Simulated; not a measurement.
# La, bcc: geometry optimisation

Theory: DFT, LDA (PW92), plane waves (420 eV) with PAW, scalar-relativistic. (PAW data from PBE, frozen cores regenerated.)

k-point mesh 11×11×11, Fermi-Dirac smearing 0.1 eV, no spin polarisation. Cell and atoms relax.

Starting structure:

```yaml
crystal:
  lattice:
    - [-2.10700, 2.10700, 2.10700]
    - [2.10700, -2.10700, 2.10700]
    - [2.10700, 2.10700, -2.10700]
  atoms:
    - { symbol: La, position: [0.00000, 0.00000, 0.00000] }
```

Problem. What cell does the relaxation end in?

Solution. Im-3m with a = 4.048 Å; 33.16 Å³ per atom against 37.42 at the start (-11.4 %).

Problem. How much energy does the relaxation gain?

Solution. 43.1 meV per atom.

Run time: the run behind this took 3.7 s (wall time) on 2 threads of Intel Xeon Platinum 8259CL (Skylake/Cascade Lake). The host was shared, so the time is rough. The program was a development build.
